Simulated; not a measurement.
# Eigenvalues along a path: YHg

```yaml
crystal:
  lattice:
    - [3.72731, 0.00000, 0.00000]
    - [0.00000, 3.72731, 0.00000]
    - [0.00000, 0.00000, 3.72731]
  atoms:
    - { symbol: Y, position: [0.50000, 0.50000, 0.50000] }
    - { symbol: Hg, position: [0.00000, 0.00000, 0.00000] }
```

The cell comes from a relaxation on PAW files under the same functional, begun from a database entry that needn't be the ground state.

All numbers are PBE results (scalar-relativistic) from the program, with a Γ-centred 11×11×11 k mesh, Fermi–Dirac smearing of 0.05 eV, no spin polarisation. Methods: LAPW: all electrons, basis error target 0.5 meV/atom.

Spin–orbit coupling is left out, which matters for the heavy atoms.

Path points, in fractions of the reciprocal vectors: Γ (0.000, 0.000, 0.000), X (0.000, 0.500, 0.000), M (0.500, 0.500, 0.000), R (0.500, 0.500, 0.500). The distance column jumps between branches of the path. Levels in eV from the Fermi level; bands 21 to 35, counted from the lowest band of the run. The gap is zero, the pressure -0.01 GPa.

```
# k(1/Å) point b21 b22 b23 b24 b25 b26 b27 b28 b29 b30 b31 b32 b33 b34 b35
0.000 Γ -23.18 -23.18 -23.18 -7.80 -7.66 -7.66 -7.13 -7.13 -7.13 0.24 0.24 3.63 3.63 3.63 4.31
0.120 - -23.20 -23.18 -23.18 -7.74 -7.65 -7.63 -7.13 -7.13 -7.12 0.21 0.23 3.17 3.17 3.62 3.93
0.241 - -23.23 -23.18 -23.18 -7.63 -7.61 -7.47 -7.15 -7.15 -7.12 0.06 0.20 2.57 2.57 3.31 3.59
0.361 - -23.27 -23.18 -23.18 -7.60 -7.53 -7.17 -7.17 -7.12 -7.10 -0.42 0.16 2.03 2.03 3.04 3.54
0.482 - -23.32 -23.17 -23.17 -7.57 -7.44 -7.19 -7.19 -7.09 -6.62 -1.23 0.11 1.60 1.60 3.25 3.49
0.602 - -23.37 -23.17 -23.17 -7.54 -7.37 -7.21 -7.21 -7.08 -6.02 -2.17 0.07 1.28 1.28 3.44 3.75
0.722 - -23.40 -23.17 -23.17 -7.52 -7.32 -7.23 -7.23 -7.07 -5.36 -3.06 0.04 1.08 1.08 3.41 4.30
0.843 X -23.41 -23.17 -23.17 -7.51 -7.30 -7.23 -7.23 -7.07 -4.96 -3.54 0.03 1.01 1.01 3.40 4.57
0.963 - -23.41 -23.18 -23.17 -7.50 -7.28 -7.26 -7.24 -7.08 -4.96 -3.44 0.09 0.96 1.08 3.36 4.57
1.084 - -23.40 -23.21 -23.16 -7.48 -7.34 -7.26 -7.22 -7.13 -4.94 -3.15 0.27 0.81 1.28 3.25 4.57
1.204 - -23.39 -23.25 -23.16 -7.48 -7.44 -7.28 -7.19 -7.11 -4.89 -2.69 0.51 0.55 1.57 3.10 4.55
1.324 - -23.39 -23.29 -23.15 -7.54 -7.50 -7.31 -7.25 -6.98 -4.79 -2.13 0.21 0.73 1.94 2.96 4.51
1.445 - -23.38 -23.33 -23.15 -7.62 -7.51 -7.34 -7.31 -6.86 -4.66 -1.50 -0.15 0.81 2.32 2.84 4.48
1.565 - -23.37 -23.36 -23.15 -7.68 -7.53 -7.36 -7.35 -6.78 -4.53 -0.89 -0.44 0.64 2.61 2.76 4.50
1.686 M -23.37 -23.37 -23.15 -7.70 -7.53 -7.36 -7.36 -6.75 -4.48 -0.56 -0.56 0.46 2.73 2.73 4.54
1.856 - -23.36 -23.36 -23.15 -7.66 -7.52 -7.35 -7.33 -6.80 -4.61 -0.96 -0.50 0.77 2.53 2.76 4.46
2.026 - -23.34 -23.34 -23.15 -7.57 -7.50 -7.32 -7.27 -6.94 -5.04 -1.27 -0.36 0.97 2.15 2.85 4.32
2.197 - -23.31 -23.30 -23.16 -7.51 -7.43 -7.27 -7.19 -7.13 -5.76 -1.05 -0.17 0.94 1.89 3.00 4.24
2.367 - -23.27 -23.26 -23.17 -7.54 -7.33 -7.33 -7.22 -7.13 -6.52 -0.43 -0.01 0.97 1.91 3.20 4.24
2.537 - -23.23 -23.22 -23.18 -7.59 -7.50 -7.34 -7.17 -7.12 -7.08 0.07 0.12 1.54 2.28 3.40 4.27
2.707 - -23.20 -23.19 -23.18 -7.67 -7.63 -7.62 -7.14 -7.14 -7.12 0.21 0.21 2.72 2.95 3.57 4.30
2.878 Γ -23.18 -23.18 -23.18 -7.80 -7.66 -7.66 -7.13 -7.13 -7.13 0.24 0.24 3.63 3.63 3.63 4.31
3.086 - -23.20 -23.19 -23.19 -7.61 -7.61 -7.60 -7.14 -7.14 -7.12 0.20 0.20 2.34 3.12 3.12 4.81
3.295 - -23.23 -23.22 -23.22 -7.49 -7.49 -7.27 -7.19 -7.19 -6.89 0.15 0.15 1.07 2.37 2.37 4.94
3.503 - -23.26 -23.25 -23.25 -7.32 -7.31 -7.31 -7.26 -7.26 -6.11 0.00 0.00 0.57 1.83 1.83 4.81
3.712 - -23.29 -23.29 -23.29 -7.44 -7.34 -7.34 -7.12 -7.12 -5.22 -0.50 -0.50 0.89 1.98 1.98 4.08
3.920 - -23.32 -23.32 -23.32 -7.49 -7.39 -7.39 -6.94 -6.94 -4.29 -1.18 -1.18 1.17 2.70 2.70 3.15
4.129 - -23.34 -23.34 -23.34 -7.47 -7.43 -7.43 -6.80 -6.80 -3.24 -1.70 -1.70 -0.29 3.72 3.72 4.15
4.338 R -23.35 -23.35 -23.35 -7.44 -7.44 -7.44 -6.74 -6.74 -1.95 -1.89 -1.89 -1.89 4.66 4.66 5.15
4.508 - -23.35 -23.34 -23.34 -7.46 -7.43 -7.43 -6.79 -6.76 -3.01 -1.80 -1.75 -0.59 3.76 3.98 4.86
4.678 - -23.36 -23.32 -23.32 -7.50 -7.41 -7.40 -6.94 -6.82 -3.84 -1.63 -1.34 0.94 2.75 2.97 4.20
4.848 - -23.37 -23.28 -23.28 -7.52 -7.38 -7.35 -7.11 -6.93 -4.40 -1.69 -0.77 1.86 2.44 2.45 3.59
5.019 - -23.38 -23.24 -23.24 -7.49 -7.33 -7.28 -7.28 -7.05 -4.73 -2.17 -0.13 1.10 2.35 2.57 4.67
5.189 - -23.40 -23.20 -23.20 -7.41 -7.40 -7.29 -7.20 -7.16 -4.89 -2.82 0.45 0.52 1.68 3.00 4.64
5.359 - -23.41 -23.18 -23.18 -7.49 -7.29 -7.27 -7.25 -7.10 -4.95 -3.34 0.16 0.87 1.19 3.31 4.58
5.530 X -23.41 -23.17 -23.17 -7.51 -7.30 -7.23 -7.23 -7.07 -4.96 -3.54 0.03 1.01 1.01 3.40 4.57
6.722 R -23.35 -23.35 -23.35 -7.44 -7.44 -7.44 -6.74 -6.74 -1.95 -1.89 -1.89 -1.89 4.66 4.66 5.15
6.842 - -23.35 -23.35 -23.34 -7.45 -7.43 -7.43 -6.78 -6.74 -2.71 -1.84 -1.84 -0.99 3.89 4.65 5.00
6.962 - -23.36 -23.36 -23.31 -7.48 -7.42 -7.42 -6.89 -6.74 -3.33 -1.70 -1.70 0.06 2.92 4.62 4.62
7.083 - -23.36 -23.36 -23.27 -7.53 -7.41 -7.41 -7.04 -6.75 -3.80 -1.47 -1.47 1.21 2.07 4.13 4.13
7.203 - -23.36 -23.36 -23.23 -7.59 -7.39 -7.39 -7.22 -6.75 -4.12 -1.18 -1.18 1.38 2.41 3.63 3.63
7.324 - -23.37 -23.37 -23.19 -7.64 -7.38 -7.38 -7.38 -6.75 -4.33 -0.89 -0.89 0.87 3.18 3.18 3.61
7.444 - -23.37 -23.37 -23.16 -7.68 -7.49 -7.37 -7.37 -6.75 -4.44 -0.65 -0.65 0.56 2.85 2.85 4.54
7.564 M -23.37 -23.37 -23.15 -7.70 -7.53 -7.36 -7.36 -6.75 -4.48 -0.56 -0.56 0.46 2.73 2.73 4.54
```

The run behind this (2 atoms in its input) took 28 s of wall time on one thread of Arm Neoverse V2, with a peak memory of 0.4 GiB. Launch command: `dft run input.yaml --threads 1 --pin off --max-ram 2048MiB --backend cpu --events-out ev --progress --plain --runs-dir out`. The host was shared with other jobs. The program was a development build.
